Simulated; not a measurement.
Input and command of a calculation (plane waves; scalar-relativistic PAW potentials unless the input names others):

```yaml
crystal:
  lattice:
    - [4.9015610644, 0.0, 0.0]
    - [0.0, 4.9015610644, 0.0]
    - [0.0, 0.0, 4.9015610644]
  atoms:
    - { symbol: V, position: [0.0, 0.0, 0.0] }
    - { symbol: V, position: [0.5, 0.5, 0.5] }
    - { symbol: Ir, position: [0.0, 0.5, 0.25] }
    - { symbol: Ir, position: [0.0, 0.5, 0.75] }
    - { symbol: Ir, position: [0.25, 0.0, 0.5] }
    - { symbol: Ir, position: [0.75, 0.0, 0.5] }
    - { symbol: Ir, position: [0.5, 0.75, 0.0] }
    - { symbol: Ir, position: [0.5, 0.25, 0.0] }
basis:
  ecutwfc: 420
kpoints:
  mp_grid: { grid: [8, 8, 8] }
hamiltonian:
  xc: pbe
scf:
  occupations: { method: gaussian, width: 0.1 }
  conv_thr: 400
  max_iter: 60
output:
  forces: true
  eigenvalues: true
  stress: true
relax:
  adjacent_minimum: "off"
  f_tol: 0.01
  max_steps: 80
  cell: { stress_tol: 0.05 }
```

```bash
dft run input.yaml --threads 1 --pin off --max-ram 2560MiB --backend cpu --events-out ev --progress --plain --runs-dir out
```

Task: Will this input run?

Result: The program refuses it, because of a keyword of another program (scf.conv_thr: not typed → 400). Without that key it is accepted.

Abridged log:
```
Error: YAML parse error: error: line 23 column 3: unknown field `conv_thr`, expected one of max_iter, algorithm, n_extra_bands, self_checks, convergence, lower_state_search, omitted_lower_state_checks, lower_solution_reach, mixing, occupations, eigensolver, initial_density, exx
  --> <input>:23:3
   |
21 | scf:
22 |   occupations: { method: gaussian, width: 0.1 }
23 |   conv_thr: 400
   |   ^ unknown field `conv_thr`, expected one of max_iter, algorithm, n_extra_bands, self_checks, convergence, lower_state_search, omitted_lower_state_checks, lower_solution_reach, mixing, occupations, eigensolver, initial_density, exx
24 |   max_iter: 60
25 | output:
   |
```